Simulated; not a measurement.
Input and command of a calculation (plane waves; scalar-relativistic PAW potentials unless the input names others):

```yaml
crystal:
  lattice:
    - [3.5640919121, 0.0, 0.0]
    - [-1.7820459561, 3.0865941373, 0.0]
    - [0.0, 0.0, 22.5682618792]
  atoms:
    - { symbol: "Y", position: [0.0, 0.0, 0.0] }
    - { symbol: "Y", position: [0.3333333333, 0.6666666667, 0.1247068906] }
    - { symbol: "Y", position: [0.0, 0.0, 0.25] }
    - { symbol: "Y", position: [0.6666666667, 0.3333333333, 0.3752931094] }
    - { symbol: "Y", position: [0.0, 0.0, 0.5] }
    - { symbol: "Y", position: [0.6666666667, 0.3333333333, 0.6247068906] }
    - { symbol: "Y", position: [0.0, 0.0, 0.75] }
    - { symbol: "Y", position: [0.3333333333, 0.6666666667, 0.8752931094] }
basis:
  ecutwfc: 420
kpoints:
  mp_grid: { grid: [15, 15, 2] }
hamiltonian:
  xc: pbesol
scf:
  occupations: { method: gaussian, width: 5.0 }
  max_iter: 60
output:
  forces: true
  eigenvalues: true
  stress: true
```

```bash
dft run input.yaml --threads 1 --pin off --max-ram 2560MiB --backend cpu --events-out ev --progress --plain --runs-dir out
```

Abridged log:
```
Basis set: ecut = 420 eV, 4773 PW (Γ), exchange–correlation on 48×48×320 points (8 copies of the dense FFT grid, shifted against one another)
Bands: 127, of which v1, the nominal top of the filled ones, is band 44 counted from 1 (43 counted from 0)
Symmetry: 24 space group operations
k-points: 54 of 450
SCF iter   1: F=—  HF=-30414.278407 eV  |F-HF|=—  |Δ(HF+E_count)|=         —  Δρ=1.88e-2  dr2=1.45e0  ethr=1.77e-3  ⟨swp⟩=8.4  Hψ=39625  notcnv=0
SCF iter   2: F=—  HF=-30413.916012 eV  |F-HF|=—  |Δ(HF+E_count)|=   3.62e-1  Δρ=1.19e-2  dr2=5.58e-1  ethr=1.65e-3  ⟨swp⟩=1.0  Hψ=7938  notcnv=0
SCF iter   3: F=—  HF=-30413.727195 eV  |F-HF|=—  |Δ(HF+E_count)|=   1.89e-1  Δρ=1.94e-3  dr2=8.06e-3  ethr=6.34e-4  ⟨swp⟩=2.0  Hψ=9469  notcnv=0
SCF iter   4: F=—  HF=-30413.727347 eV  |F-HF|=—  |Δ(HF+E_count)|=   1.52e-4  Δρ=3.29e-4  dr2=2.31e-4  ethr=9.16e-6  ⟨swp⟩=1.4  Hψ=8507  notcnv=0
SCF iter   5: F=—  HF=-30413.727399 eV  |F-HF|=—  |Δ(HF+E_count)|=   5.14e-5  Δρ=7.94e-5  dr2=1.96e-5  ethr=2.62e-7  ⟨swp⟩=2.2  Hψ=9607  notcnv=0
SCF iter   6: F=—  HF=-30413.727485 eV  |F-HF|=—  |Δ(HF+E_count)|=   8.63e-5  Δρ=1.91e-5  dr2=1.01e-6  ethr=2.22e-8  ⟨swp⟩=1.2  Hψ=6899  notcnv=0
SCF iter   7: F=-30413.727485 eV  HF=-30413.727485 eV  |F-HF|=1.27e-8  |Δ(HF+E_count)|=   9.37e-9  Δρ=3.72e-6  dr2=4.89e-8  ethr=1.14e-10  ⟨swp⟩=9.1  Hψ=27037  notcnv=0
SCF 1 converged in 7 iterations: F = -30413.727485 eV  dr2 = 4.89e-8
SCF converged after 7 iterations
Free energy (F): -30413.727485 eV
Harris-Foulkes:  -30413.727485 eV  (|F-HF|=1.27e-8)
Internal energy: -30329.241713 eV  (E = F + TS)
E sigma→0 (E₀):  -30371.484599 eV
Entropy (-TS):   -84.485772 eV (-10560.722 meV/atom)
Fermi energy:    9.161262 eV
--- Forces (eV/Å), atoms counted from 1 ---
  atom   1  Y      0.00000000     0.00000000     0.00000000
  atom   2  Y      0.00000000     0.00000000     0.02970386
  atom   3  Y      0.00000000     0.00000000     0.00000000
  atom   4  Y      0.00000000     0.00000000    -0.02970386
  atom   5  Y      0.00000000     0.00000000     0.00000000
  atom   6  Y      0.00000000     0.00000000     0.02970386
  atom   7  Y      0.00000000     0.00000000     0.00000000
  atom   8  Y      0.00000000     0.00000000    -0.02970386
--- Stress (GPa, compression-positive) ---
       13.073612       0.000000       0.000000
        0.000000      13.073612       0.000000
        0.000000       0.000000      14.888181
  P = ⅓ Tr σ = 13.6785 GPa (136.785 kbar)
```

Task: What is wrong with this input?

Result: The fault is a smearing of electronvolts (scf.occupations: {"method": "gaussian", "width": 0.1} → {"method": "gaussian", "width": 5.0}, the first being the value of the sound run). Setting it back cures it. The run converged all the same, with an energy at zero smearing 1.4 eV/atom below the reference's, pressure 13.68 GPa, largest force 0.030 eV/Å, no gap on the mesh, so convergence alone doesn't show that an input is right. A reference run on usual settings, whose relaxation ended at this geometry, converged, and the end of its own relaxation has pressure 0.00 GPa, largest force 0.000 eV/Å, no gap on the mesh.

It took 73 s on 1 thread of Arm Neoverse V2 (shared host), peak memory 1.3 GiB.